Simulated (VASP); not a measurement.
The system is CuF2.

```
Cu F
1.0
     2.59395   -1.59014    0.00000
     2.59395    1.59014    0.00000
    -0.00255    0.00000    3.65801
Cu F
1 2
Direct
  0.00000 0.00000 0.00000
  0.68790 0.68790 0.28890
  0.31210 0.31210 0.71110
```

The cell comes from a database or a generator and needn't be the stable form of this composition.

Base run:

| Item | Value |
| --- | --- |
| Program | VASP 6.6.1 |
| Functional | PBEsol |
| Potentials or basis | VASP PAW PBE potentials, release 64 (Cu, F) |
| Cutoff | 520 eV |
| k mesh | 7 × 7 × 5 |
| Occupations | gaussian, width 0.05 eV |
| Spin | collinear spin, ferromagnetic start |
| Starting moments | [0.6, 0.0, 0.0] μB |
| Hubbard terms | Cu d U = 8 eV |

Its results: band gap on the k mesh 3.03 eV, indirect (least direct gap 3.36 eV); pressure -1.8 GPa; net moment 1.00 μB per cell; site moments Cu +0.86; F +0.07 μB; largest force 2.105 eV/Å.

**Question.** The run is repeated on the same cell with these changes: hubbard terms from Cu d U = 8 eV to Cu d U = 2 eV; further incar settings from ALGO = Normal; EDIFF = 1e-06; NBANDS = 24 to ALGO = Normal; EDIFF = 1e-06. What comes out?

**Answer.** Band gap on the k mesh 0.29 eV, indirect (least direct gap 0.72 eV); pressure 1.4 GPa; net moment 1.00 μB per cell; site moments Cu +0.73; F +0.13 μB; largest force 1.781 eV/Å.

Caveats: the PAW data sets were made with another functional, which shifts forces and pressure a little; an odd mesh through Γ misses points on the zone boundary, where band edges often lie; a cell with one magnetic atom can't hold antiferromagnetic order, which such compounds often take.

Run times: of two timed runs behind this (PBEsol+U single point; inputs of 3 atoms), the shorter took 27 s of wall time and the longer 58 s, on one MPI rank of Intel Xeon 6975P-C (Granite Rapids). Launch command: `mpirun -np 1 vasp_std > vasp.out`. The hosts were shared, so the times are rough.
